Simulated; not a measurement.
Computed with DFT PBE, scalar-relativistic, plane waves, PAW. Settings: cutoff 420 eV, Γ-centred meshes spaced at most about 0.3 Å⁻¹, and about 0.25 Å⁻¹ or finer for metals (2π included), Gaussian smearing. No spin polarisation.

Each guess is relaxed in cell and atoms at zero pressure, on a coarse mesh first where it starts far from rest and then on a converged one. The steps can't lower the symmetry of the start, but it can rise. Energies are static (0 K, no zero-point motion).

Two unrelaxed guesses for Zr₂Cl:

A.

```
CELL_PARAMETERS angstrom
4.08200 0.00000 0.00000
0.00000 4.08200 0.00000
0.00000 0.00000 6.35993
ATOMIC_POSITIONS crystal
Zr 0.50000 0.50000 0.00000
Zr 0.00000 0.00000 0.00000
Zr 0.50000 0.00000 0.29996
Zr 0.00000 0.50000 0.70004
Cl 0.50000 0.00000 0.71301
Cl 0.00000 0.50000 0.28699
```

B.

```
CELL_PARAMETERS angstrom
0.00000 4.32651 4.32651
4.32651 0.00000 4.32651
4.32651 4.32651 0.00000
ATOMIC_POSITIONS crystal
Zr 0.12500 0.12500 0.12500
Zr 0.62500 0.12500 0.12500
Zr 0.12500 0.62500 0.12500
Zr 0.12500 0.12500 0.62500
Cl 0.50000 0.50000 0.50000
Cl 0.75000 0.75000 0.75000
```

**Question.** Where do they end, and which end is lower?

**Answer.** A ends lower, by 0.61 eV/atom. A: P4/nmm at 17.7 Å³/atom → P4/nmm at 19.8 Å³/atom; B: Fd-3m at 27.0 Å³/atom → Fd-3m at 24.4 Å³/atom. Counting Cl atoms around Zr (those within 1.25 times the shortest such distance or 1.15 times the sum of covalent radii, 1.27 where that leaves under three; the shortest distance is added where it exceeds 1.18 times the sum of covalent radii; a slash parts the counts of unlike sites), the end of A has Zr 4/5 and the end of B has Zr 6 from 3.5 Å. End of A. Conventional cell: a = 4.019 Å, c = 7.353 Å. Zr on a site of symmetry -4m2 has 4 Cl at 2.78 Å, 4 Zr at 2.84 Å and 4 Zr at 3.38 Å; Zr on a site of symmetry 4mm is surrounded by 1 Cl at 2.71 Å, 4 Cl at 2.95 Å and 8 Zr at 3.38–3.43 Å; Cl is surrounded by 5 Zr at 2.71–2.78 Å and 4 Zr at 2.95 Å. End of B. Conventional cell: a = 8.369 Å. Around Zr lie 6 Zr at 2.96 Å and 6 Cl at 3.47 Å; around Cl lie 12 Zr at 3.47 Å and 4 Cl at 3.62 Å.

Ends held by symmetry can be saddle points. Neither end is the lowest form computed: that has space group R-3m (No. 166) and lies 0.73 eV/atom below the better end. Some candidate types were left out of the draw beforehand, so a known form may be missing.
